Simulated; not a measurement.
All numbers below come from an electronic-structure code, DFT PBE, scalar-relativistic, plane waves, PAW. All cells share a 420 eV cutoff and Γ-centred k meshes spaced about 0.3 Å⁻¹ or finer (0.25 for metals, 2π included). No spin polarisation.

A search over trial structures of Li5Ge2N gave this relaxed cell.

```
Li Ge N
1.0
     4.82195   -1.48468    0.00000
     4.82195    1.48468    0.00000
    -0.49610    0.00000    7.97443
Li Ge N
5 2 1
Direct
  0.23155 0.23155 0.34316
  0.38365 0.38365 0.88946
  0.49715 0.49715 0.46959
  0.09525 0.09525 0.74384
  0.69669 0.69669 0.05697
  0.79962 0.79962 0.62198
  0.96405 0.96405 0.16129
  0.33306 0.33306 0.13171
```

Question: Does it survive phonon and random-displacement tests?

Answer: As far as tested, yes. The phonons at Γ show no imaginary mode. (Phonon run: 12×12×4 k mesh, Gaussian smearing of 0.10 eV.) After random moves of the atoms it relaxes back. Other q points weren't tested. The optical modes at Γ run from 72 to 564 cm⁻¹. Li on its first site has 1 N at 2.00 Å, 3 Li at 2.69–2.73 Å, 3 Ge at 2.72–2.88 Å and 4 Li at 2.94–2.97 Å; around Li on its second site lie 1 N at 2.03 Å, 4 Ge at 2.69–2.70 Å and 7 Li at 2.75–2.97 Å; Ge on its first site has 8 Li at 2.69–2.76 Å, 2 Li at 2.95–3.09 Å and 2 Ge at 2.97 Å; N has 2 Ge at 1.95 Å, 4 Li at 2.00–2.05 Å, 2 N at 2.97 Å and 1 Li at 3.04 Å; 4 more sites not described.

Phonons of metals hang on the k mesh and the smearing.

Wall time of the runs, where recorded: PBE cell relaxation (8 atoms), 1.9 min on one thread; PBE phonon run, 3.1 min on 3 threads. They ran on AMD EPYC 9R45 (Zen 5). Launch command of the longer: `dft run input.yaml --threads 3 --pin off --max-ram 7680MiB --backend cpu --events-out ev --progress --plain --runs-dir out`. This isn't a like-for-like benchmark. The hosts were shared with other jobs. The program was a development build.
